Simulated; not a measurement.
Polymorphs of Cd2CuO3

Level of theory: DFT PBE, scalar-relativistic, plane waves, PAW. All cells share a 420 eV cutoff and Γ-centred k meshes spaced at most about 0.3 Å⁻¹ (about 0.25 or finer for metals, 2π included). Spin is collinear in cells that carry moments; the others ran without spin or lost their moments.

Formation energies are uncorrected and refer to the elements' standard structures at the same level (O₂ as a molecule).

All energies are static (0 K, no zero-point motion). Only the structures computed here compete, so a lower one can exist. The k mesh leaves some 4 meV/atom of noise in the energy of each metallic cell. In such compounds of Cu a zero gap at this level may well be an artefact, since no Hubbard U is applied. In Cm, Immm at 12.6 Å³/atom an odd number of electrons in the primitive cell allows no gap without spin; a larger cell or a magnetic state could open one. A magnetic state wasn't ruled out in cells without spin, among them Cm, Immm at 12.6 Å³/atom. The magnetic state reached may not be the lowest.

Invented guesses were relaxed alike, and ends that match in structure, energy and magnetic state were merged. ΔE counts from the first row. Coordination counts O atoms around Cd and Cu (those within 1.25 times the shortest such distance or 1.15 times the sum of covalent radii; a plus sign parts nearer from farther groups).

```
#                                        reached from  type and space group  atoms  Å³/atom  coordination  ΔE (meV/atom)  gap on mesh (eV)           moments
1  a relaxed cell, shaken at random and relaxed again            Cm (No. 8)      6     13.0  Cd 4+3, Cu 4              0              0.00              none
2                 a cell proposed by chemical analogy         Immm (No. 71)      6     12.6    Cd 7, Cu 4             12              0.00              none
3                 a cell proposed by chemical analogy         Immm (No. 71)      6     12.3  Cd 6, Cu 4+2             51              0.00  parallel, 0.6 μB
4                 a cell proposed by chemical analogy       P-3m1 (No. 164)      6     12.2    Cd 6, Cu 6             52              0.00  parallel, 0.6 μB
5                 a cell proposed by chemical analogy      I4/mmm (No. 139)      6     12.4  Cd 6, Cu 2+4             58              0.00  parallel, 0.6 μB
```

The lowest: Space group Cm (No. 8), monoclinic, a = 5.084 Å, b = 11.967 Å, c = 3.400 Å, β = 131.0°. Cd is surrounded by 4 O at 2.28–2.32 Å and 3 O at 2.73–2.90 Å; Cu is surrounded by 4 O at 1.94–1.95 Å; around O on a site of symmetry 1 lie 1 Cu at 1.94 Å and 3 Cd at 2.28–2.32 Å; around O on a site of symmetry m lie 2 Cu at 1.95 Å and 2 Cd at 2.30 Å. Its energy over the elements is −0.78 eV/atom. It lies below the elements, which doesn't yet make it stable against other compounds or structures. An observed structure of this formula, if there is one, may be missing.

Space group Cm (No. 8). a = 5.084 Å, b = 11.967 Å, c = 3.400 Å, α = 90.00°, β = 130.96°, γ = 90.00°
```tsv
atom	site	symmetry	x	y	z
Cd	4b	1	0.0047	0.6534	0.0312
Cu	2a	m	0.9988	0.0000	0.0165
O	4b	1	0.4977	0.6593	0.9025
O	2a	m	0.4967	0.0000	0.6168
```

The second: Space group Immm (No. 71), orthorhombic, a = 3.227 Å, b = 3.808 Å, c = 12.260 Å. Around Cd lie 1 O at 2.30 Å and 6 O at 2.47–2.50 Å; Cu has 4 O at 1.90–1.96 Å; around O on a site of symmetry mm2 lie 1 Cu at 1.96 Å, 1 Cd at 2.30 Å and 4 Cd at 2.50 Å; O on a site of symmetry mmm is surrounded by 2 Cu at 1.90 Å and 4 Cd at 2.47 Å. Counting O atoms around Cd and Cu, the first has Cd 4+3, Cu 4 and the second has Cd 7, Cu 4. Cells relaxed within their symmetry can be saddle points.

```cif
data_structure
_symmetry_space_group_name_H-M 'Immm'
_symmetry_Int_Tables_number 71
_cell_length_a 3.2266
_cell_length_b 3.8081
_cell_length_c 12.2605
_cell_angle_alpha 90.000
_cell_angle_beta 90.000
_cell_angle_gamma 90.000
_cell_volume 150.65
loop_
_atom_site_label
_atom_site_type_symbol
_atom_site_symmetry_multiplicity
_atom_site_Wyckoff_symbol
_atom_site_fract_x
_atom_site_fract_y
_atom_site_fract_z
_atom_site_occupancy
Cd1 Cd 4 i 0.00000 0.00000 0.65241 1
Cu1 Cu 2 a 0.00000 0.00000 0.00000 1
O1 O 4 i 0.50000 0.50000 0.65981 1
O2 O 2 d 0.00000 0.50000 0.00000 1
```

Some candidate types were left out of the draw beforehand, so a known form may be missing.
